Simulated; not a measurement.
# An input for Mn4Co4Si3P

We look at Mn4Co4Si3P: a small cell with a point defect and displaced atoms (not relaxed), with 12 atoms per cell.

Level of theory: development build ahead of 0.2.0, DFT, PBE, PAW, plane waves, scalar-relativistic.

```yaml
crystal:
  lattice:
    - [5.78615, -0.002376, 0.025566]
    - [-0.001496, 3.749749, -0.00222]
    - [0.029924, -0.004127, 6.880809]
  atoms:
    - { symbol: Mn, position: [0.969312, 0.248971, 0.17094] }
    - { symbol: Mn, position: [0.518113, 0.768651, 0.67109] }
    - { symbol: Mn, position: [0.480071, 0.235897, 0.32343] }
    - { symbol: Mn, position: [0.022979, 0.745976, 0.830647] }
    - { symbol: Co, position: [0.162949, 0.24281, 0.56603] }
    - { symbol: Co, position: [0.315289, 0.746977, 0.073568] }
    - { symbol: Co, position: [0.659365, 0.250232, 0.921766] }
    - { symbol: Co, position: [0.816316, 0.748473, 0.434868] }
    - { symbol: Si, position: [0.770931, 0.25373, 0.618088] }
    - { symbol: P, position: [0.737058, 0.716368, 0.114829] }
    - { symbol: Si, position: [0.279136, 0.219244, 0.895279] }
    - { symbol: Si, position: [0.224832, 0.752277, 0.380745] }
hamiltonian:
  xc: pbe
  pseudopotentials: { kind: paw }
basis:
  ecutwfc: 420
kpoints:
  mp_grid: { grid: [3, 4, 2] }
scf:
  occupations: { method: fermi_dirac, width: 0.02 }
  lower_state_search: "off"
  algorithm: density_mixing
  max_iter: 50
  mixing: { algorithm: anderson, ndim: 8, beta: 2.0 }
output:
  forces: true
  stress: true
```

Spin is off, though the compound may be magnetic.

The run was started with:
```sh
dft run input.yaml --threads 2 --pin off --max-ram 5120MiB --backend cpu --events-out ev --progress --plain --runs-dir out
```

Machine: 2 threads of Arm Neoverse V1, on a shared host.

Task: Does the program run this input?

Result: No, it refuses it: invalid value for `scf.mixing.beta`: must be finite and in (0, 1]; got 2

Task: What has to change?

Result: The setting at fault is “Anderson, β 2.0, history 8”: with the default settings (MSR1 mixing, preconditioner Kerker) the same cell converges in 9 iterations, with no gap on the k-mesh. Changes that cure it: β lowered to 0.5 (24 iterations).
